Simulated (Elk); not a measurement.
**A metal with nuclear charge 78.06 (Pt–Au)**

In a virtual crystal each site holds one averaged atom with a fractional nuclear charge, a model of a random alloy or of doping without local disorder.

Elk 11.2.3 (with local patches), all-electron APW+lo, PBEsol, scalar-relativistic bands, R·Kmax = 7.5, lmax = 8, energies extrapolated to zero smearing, Fermi–Dirac smearing of 0.054 eV, spheres of 2.35 bohr, meshes bcc 18×18×18, fcc 17×17×17, hcp 16×16×9; all structures at 13.90 Å³/atom, hcp at c/a = 1.62. For eight real non-magnetic metals such differences agreed with a second LAPW code within 2 meV/atom on the same meshes, but the meshes themselves leave up to 10 meV/atom. N(EF) comes from the interpolated density of states. The volume was set, not relaxed.

```
structure  E − E(bcc, no spin) (meV/atom)  N(EF), interpolated DOS (states/eV/atom)
      bcc                             0.0                                         ?
      fcc                          -119.8                                         ?
      hcp                           -15.3                                      1.63
```

(1) Fill in "N(EF), interpolated DOS (states/eV/atom)" for the row "fcc".

(2) Give the missing entry: row "bcc", column "N(EF), interpolated DOS (states/eV/atom)".

Answers

(1) 1.43.

(2) 0.81.

Timing: 3 timed runs behind this took 47 s to 1.9 min of wall time each, on one thread of Arm Neoverse N1. Launch command: `OMP_NUM_THREADS=1 elk`. The hosts were shared with other jobs.
